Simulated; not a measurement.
Level of theory: DFT PBE, scalar-relativistic, plane waves, PAW. Settings: cutoff 420 eV, Γ-centred meshes spaced at most about 0.3 Å⁻¹, and about 0.25 Å⁻¹ or finer for metals (2π included), Gaussian smearing. Spin is collinear in cells that carry moments; the others ran without spin or lost their moments.

Temperature and zero-point effects are left out.

Problem. Order these relaxed structures of TaNb₂O₅ by energy, lowest first, with the energy over the lowest of them.
A.
(parallel moments up to 0.5 μB)
```xyz
8
Lattice="1.8292 1.0561 7.2606 -1.8292 1.0561 7.2606 0.0000 -2.1122 7.2606" Properties=species:S:1:pos:R:3 pbc="T T T"
Nb    0.0000    0.0000   15.3614
Nb    0.0000    0.0000    6.4205
Ta    0.0000    0.0000   10.8910
O     0.0000    0.0000    8.7223
O     0.0000    0.0000   17.5153
O     0.0000    0.0000   13.0596
O     0.0000    0.0000    4.2666
O     0.0000    0.0000    0.0000
```

B.
(no moments)
```xyz
8
Lattice="4.5641 -2.0953 0.0000 4.5641 2.0953 0.0000 -4.4822 0.0000 4.9078" Properties=species:S:1:pos:R:3 pbc="T T T"
Ta    0.0000    0.0000    0.0000
Nb   -0.9677    0.0000    2.9378
Nb    5.6136    0.0000    1.9700
O     4.5641    0.0000    0.0000
O     3.6228    0.0000    3.0117
O     1.0232    0.0000    1.8962
O     7.4017    0.0000    0.9548
O    -2.7557    0.0000    3.9531
```

C.
(no moments)
```xyz
16
Lattice="1.8979 -4.7662 0.0000 1.8979 4.7662 0.0000 0.0000 0.0000 11.4837" Properties=species:S:1:pos:R:3 pbc="T T T"
Ta    1.8979   -2.9494    2.8709
Ta    1.8979    2.9494    8.6128
Nb    1.8979    3.4788    0.3350
Nb    1.8979    3.4788    5.4069
Nb    1.8979   -3.4788    6.0769
Nb    1.8979   -3.4788   11.1487
O     1.8979   -4.3450    1.5669
O     1.8979   -4.3450    4.1750
O     1.8979    4.3450    7.3087
O     1.8979    4.3450    9.9169
O     1.8979    1.6846   10.3890
O     1.8979   -1.6846    4.6471
O     1.8979   -1.6846    1.0948
O     1.8979    1.6846    6.8366
O     1.8979   -2.3753    8.6128
O     1.8979    2.3753    2.8709
```

Solution. B (0 meV/atom), C (68 meV/atom), A (143 meV/atom). Forms: B C2/m; C Cmcm; A R-3m. Counting O atoms around Nb and Ta (those within 1.25 times the shortest such distance or 1.15 times the sum of covalent radii; a plus sign parts nearer from farther groups): B has Ta 6, Nb 6; C has Ta 4+2, Nb 5; A has Ta 8, Nb 8. All come from invented guesses.

These runs have no spin–orbit coupling, which can matter for Ta. In C2/m an odd number of electrons in the primitive cell allows no gap without spin; a larger cell or a magnetic state could open one. A magnetic state wasn't ruled out in cells without spin, among them C2/m, Cmcm. The magnetic state reached may not be the lowest. Cells relaxed within their symmetry can be saddle points. Some structure types and database cells were kept out of the candidates from the start, so a known form may be missing.
